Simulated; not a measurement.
# Na3P: one candidate of a structure search

Aim: relax a trial structure of Na3P and see where it ends.

Program: an electronic-structure code. Level of theory: DFT PBE, scalar-relativistic, plane waves, PAW. These are calculated values, not measurements.

### 1 Starting point

It takes space group Fm-3m (No. 225, cubic). Conventional cell: a = 6.997 Å, b = 6.997 Å, c = 6.997 Å, α = 90.00°, β = 90.00°, γ = 90.00°. Na (site symmetry -43m) is surrounded by 4 Na at 3.03 Å and 4 P at 3.03 Å. Na (site symmetry m-3m) has 8 Na at 3.03 Å as nearest neighbours. P (site symmetry m-3m) has 8 Na at 3.03 Å as nearest neighbours.

Structure file:

```cif
data_structure
_symmetry_space_group_name_H-M 'Fm-3m'
_symmetry_Int_Tables_number 225
_cell_length_a 6.9973
_cell_length_b 6.9973
_cell_length_c 6.9973
_cell_angle_alpha 90.000
_cell_angle_beta 90.000
_cell_angle_gamma 90.000
_cell_volume 342.60
loop_
_atom_site_label
_atom_site_type_symbol
_atom_site_symmetry_multiplicity
_atom_site_Wyckoff_symbol
_atom_site_fract_x
_atom_site_fract_y
_atom_site_fract_z
_atom_site_occupancy
Na1 Na 8 c 0.25000 0.75000 0.75000 1
Na2 Na 4 b 0.50000 0.00000 0.00000 1
P1 P 4 a 0.00000 0.00000 0.00000 1
```

The cell is invented: species swapped into a database cell of In3Pb (Fm-3m, No. 225), with Na on the In sites and P on the Pb sites. Its size is a rough estimate.

### 2 A first look at the guess

The input, input.yaml:

```yaml
crystal:
  lattice:
    - [0.0, 3.49864864, 3.49864864]
    - [3.49864864, 0.0, 3.49864864]
    - [3.49864864, 3.49864864, 0.0]
  atoms:
    - { symbol: Na, position: [0.25, 0.25, 0.25] }
    - { symbol: Na, position: [0.75, 0.75, 0.75] }
    - { symbol: Na, position: [0.5, 0.5, 0.5] }
    - { symbol: P, position: [0.0, 0.0, 0.0] }
basis:
  ecutwfc: 420
kpoints:
  mp_grid: { grid: [4, 4, 4] }
hamiltonian:
  xc: pbe
scf:
  occupations: { method: gaussian, width: 0.1 }
  lower_state_search: "off"
output:
  forces: true
  stress: true
  eigenvalues: true
```

Started as:

```sh
dft run input.yaml --threads 1 --pin off --max-ram 2048MiB --backend cpu --events-out ev --progress --plain --runs-dir out
```

What it wrote (excerpt; [...] marks lines left out):

```text
Warning: RAYON_NUM_THREADS=1 ignored (pool sized by the plan → 1); use --threads N
[...]
Pseudopotentials: kind: paw
Pseudopotential: Na, paw, valence charge 9, recommended cutoff 420 eV (normal), Na.paw
Pseudopotential: P, paw, valence charge 5, recommended cutoff 420 eV (normal), P.paw
Functional definition: PBE
[...]
Crystal: 4 atoms, lattice volume = 85.651 Å³
Basis set: ecut = 420 eV, 1687 PW (Γ), exchange–correlation on 72×72×72 points (8 copies of the dense FFT grid, shifted against one another)
Bands: 20, of which v1, the nominal top of the filled ones, is band 16 counted from 1 (15 counted from 0)
Symmetry: 48 space group operations
Space group: Fm-3m (ITA 225), of the structure as read, at distance tolerance 4.4e-5 Å
k-points: 8 of 64
[...]
SCF iter   1: F=—  HF=-5216.097479 eV  |F-HF|=—  |Δ(HF+E_count)|=         —  Δρ=1.63e-3  dr2=7.49e-3  ethr=1.77e-3  ⟨swp⟩=5.6  Hψ=711  notcnv=0
[...]
SCF iter   7: F=-5216.095131 eV  HF=-5216.095131 eV  |F-HF|=8.78e-10  |Δ(HF+E_count)|=   3.15e-7  Δρ=1.27e-6  dr2=8.44e-10  ethr=3.13e-10  ⟨swp⟩=5.8  Hψ=748  notcnv=0
[...]
SCF converged after 7 iterations
Free energy (F): -5216.095131 eV
[...]
E sigma→0 (E₀):  -5216.095130 eV
Entropy (-TS):   -0.000002 eV (-0.001 meV/atom)
Fermi energy:    4.233789 eV
[...]
--- Forces (eV/Å), atoms counted from 1 ---
  atom   1  Na    -0.00000000     0.00000000    -0.00000000
  atom   2  Na    -0.00000000    -0.00000000    -0.00000000
  atom   3  Na     0.00000000    -0.00000000    -0.00000000
  atom   4  P     -0.00000000     0.00000000     0.00000000
[...]
--- Stress (GPa, compression-positive) ---
       -0.095870       0.000000       0.000000
       -0.000000      -0.095870      -0.000000
       -0.000000       0.000000      -0.095870
  P = ⅓ Tr σ = -0.0959 GPa (-0.959 kbar)
--- Band table (eV; the first three rows and the last of 8) ---
  k-point 0: bands = ["-48.8133", "-47.6975", "-47.6927", "-20.7360", "-20.7360", "-20.7360", "-19.6390", "-19.6390", "-19.6390", "-19.6062", "-19.6062", "-19.6062", "-4.5212", "3.9573", "3.9573", "3.9573", "4.4909", "8.7462", "8.7462", "8.7462"]
[...]
```

It took 0.92 s on 1 thread of Intel Xeon Platinum 8488C (Sapphire Rapids), shared host; peak memory 0.44 GiB.

From the probe: pressure -0.1 GPa, largest force 0.00 eV/Å, gap on this mesh 0.53 eV. The coarse relaxation is skipped.

### 3 Full relaxation

input.yaml: that of step 2 with these lines changed.

```diff
@@ -13,3 +13,3 @@
 kpoints:
-  mp_grid: { grid: [4, 4, 4] }
+  mp_grid: { grid: [10, 10, 10] }
 hamiltonian:
@@ -17,4 +17,3 @@
 scf:
-  occupations: { method: gaussian, width: 0.1 }
-  lower_state_search: "off"
+  occupations: { method: gaussian, width: 0.02 }
 output:
@@ -23 +22,6 @@
   eigenvalues: true
+relax:
+  adjacent_minimum: "off"
+  f_tol: 0.01
+  max_steps: 80
+  cell: { stress_tol: 0.05 }
```

Started as:

```sh
dft run input.yaml --threads 1 --pin off --max-ram 2048MiB --backend cpu --events-out ev --progress --plain --runs-dir out
```

What it wrote (excerpt; [...] marks lines left out):

```text
Warning: RAYON_NUM_THREADS=1 ignored (pool sized by the plan → 1); use --threads N
[...]
[... 4 set-up lines as earlier in the session ...]
[...]
Crystal: 4 atoms, lattice volume = 85.651 Å³
Basis set: ecut = 420 eV, 1687 PW (Γ), exchange–correlation on 72×72×72 points (8 copies of the dense FFT grid, shifted against one another)
Bands: 20, of which v1, the nominal top of the filled ones, is band 16 counted from 1 (15 counted from 0)
[... 2 set-up lines as earlier in the session ...]
k-points: 47 of 1000
[...]
SCF iter   1: F=—  HF=-5216.129079 eV  |F-HF|=—  |Δ(HF+E_count)|=         —  Δρ=9.91e-4  dr2=2.57e-3  ethr=1.77e-3  ⟨swp⟩=6.4  Hψ=4338  notcnv=0
[...]
  k-point 0: bands = ["-48.7766", "-47.6760", "-47.6712", "-20.6996", "-20.6996", "-20.6996", "-19.6179", "-19.6179", "-19.6179", "-19.5849", "-19.5849", "-19.5849", "-4.5428", "3.9421", "3.9421", "3.9421", "4.4974", "8.7522", "8.7522", "8.7522"]
[...]
--- Relaxed structure (2 steps of the walk, 2 accepted, 1 SCFs on fresh bases) ---
  F+E_penalty+E_count = -5216.12774782 eV   max|allowed force component| = 1.619e-17 eV/Å   (the final SCF, on the basis selected at the relaxed cell)
  cell:  # Å, volume = 85.5395 Å³
    - [0.0, 3.4971343844272873, 3.4971343844272873]
    - [3.4971343844272873, -2.547686016447796e-35, 3.4971343844272873]
    - [3.4971343844272873, 3.4971343844272873, 6.369215041119488e-36]
  atoms:
    - { symbol: Na, position: [0.25000000000000006, 0.25000000000000006, 0.25000000000000006] }
    - { symbol: Na, position: [0.7500000000000002, 0.7500000000000002, 0.7500000000000002] }
    - { symbol: Na, position: [0.5000000000000001, 0.5000000000000001, 0.5000000000000001] }
    - { symbol: P, position: [1.6521514873935622e-35, -1.4227855542196185e-35, -1.0787366544587031e-35] }
```

Run time: 8.6 s. Hardware: 1 thread of Intel Xeon Platinum 8488C (Sapphire Rapids), shared host; peak memory 0.52 GiB.

The steps of the relaxation:

| step | energy from step 1 (eV/cell) | largest force component (eV/Å) | pressure (GPa) | volume (Å³) |
| --- | --- | --- | --- | --- |
| 1 | 0.0000 | 0.0000 | -0.05 | 85.65 |
| 2 | 0.0000 | 0.0000 | -0.02 | 85.54 |
| 3 | 0.0000 | 0.0000 | -0.02 | 85.54 |

Step 1 is the start. Step 3 repeats the geometry before it on a plane-wave basis chosen anew for that cell, so its energy need not be comparable with the rows above.

Lengths and angles in the start's conventional setting:

|  | before | after | change |
| --- | --- | --- | --- |
| a (Å) | 6.997 | 6.994 | 0.0 % |
| b (Å) | 6.997 | 6.994 | 0.0 % |
| c (Å) | 6.997 | 6.994 | 0.0 % |
| volume (Å³/atom) | 21.41 | 21.38 | -0.1 % |
| shortest distance (Å) | 3.030 | 3.029 | 0.0 % |
| space group (0.01 Å) | Fm-3m | Fm-3m | same |

Forces and stress were held to the start's 48 operations: a distortion of lower symmetry was not tested.

### 4 Results

```
                              quantity                                                                      value
symmetry at the end (tolerance 0.02 Å)                                                space group Fm-3m (No. 225)
                     conventional cell  a = 6.994 Å, b = 6.994 Å, c = 6.994 Å, α = 90.00°, β = 90.00°, γ = 90.00°
                                volume                                                              21.38 Å³/atom
     energy over the elements, black P                                                              -0.30 eV/atom
                       gap on the mesh                                                                    0.56 eV
```

The space group Fm-3m (No. 225) is kept, at nearly the size of the first guess. A negative formation energy is needed for stability but isn't enough; other structures and compounds were not set against it here. No finished test with a distortion of lower symmetry is shown, so the end may be a saddle point.
